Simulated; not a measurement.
This SmO structure is the end of a relaxation. The cell was found from a structure generator's guess, not taken from experiment.

The calculation used DFT PBE, scalar-relativistic, plane waves, PAW, and for the lanthanide a 4f-in-core norm-conserving potential. Cutoff 690 eV, Γ-centred mesh, Gaussian smearing, no spin polarisation.

```
Sm O
1.0
     4.25614    0.00000    0.00000
    -2.12807    3.68592    0.00000
     0.00000    0.00000    4.28172
Sm O
1 1
Direct
  0.00000 0.00000 0.50000
  0.00000 0.00000 0.00000
```

Formation energies are uncorrected and refer to the elements' standard structures at the same level (O₂ as a molecule).

**Question.** Find its symmetry and describe it.

**Answer.** P6/mmm (No. 191). Conventional cell: a = 4.256 Å, c = 4.282 Å. Sm has 2 O at 2.14 Å; O is surrounded by 2 Sm at 2.14 Å.

**Question.** What is its formation energy per atom?

**Answer.** −1.59 eV/atom.

**Question.** Is it a metal?

**Answer.** Yes, bands cross the Fermi level on the 18×18×14 mesh.

The last run used an 18×18×14 mesh (in the run's order of axes) for its 2-atom cell and Gaussian smearing of 0.10 eV. An odd number of valence electrons (the lanthanide is held trivalent, its 4f shell in the core) allows no gap without spin; another valence of the lanthanide, a larger cell or a magnetic state could open one. The cell is a metal run without spin; a magnetic state may lie lower. Symmetry constrained the relaxation, so the result can be a saddle point. Another cell of SmO relaxed alike, in Fm-3m, lies 1.15 eV/atom lower, so this cell isn't the stable form at this level.

The lanthanide is trivalent by construction, without f bands, f moments or other valences. The reference runs of the other elements, and any phases without the lanthanide, used 420 eV, which shifts energies against them by under 10 meV/atom. The lanthanide's reference is the lowest of its hcp, dhcp and fcc cells.

Wall time of the runs with 2 atoms in the input, where recorded: PBE single point, 3.1 s; PBE cell relaxation (3 runs), 51 s to 3.9 min each. They ran on one thread of AMD EPYC (Zen 3). Launch command: `dft run input.yaml --threads 1 --pin off --max-ram 2560MiB --backend cpu --events-out ev --progress --plain --runs-dir out`. This isn't a like-for-like benchmark. The hosts were shared, so the times are rough. The program was a development build.
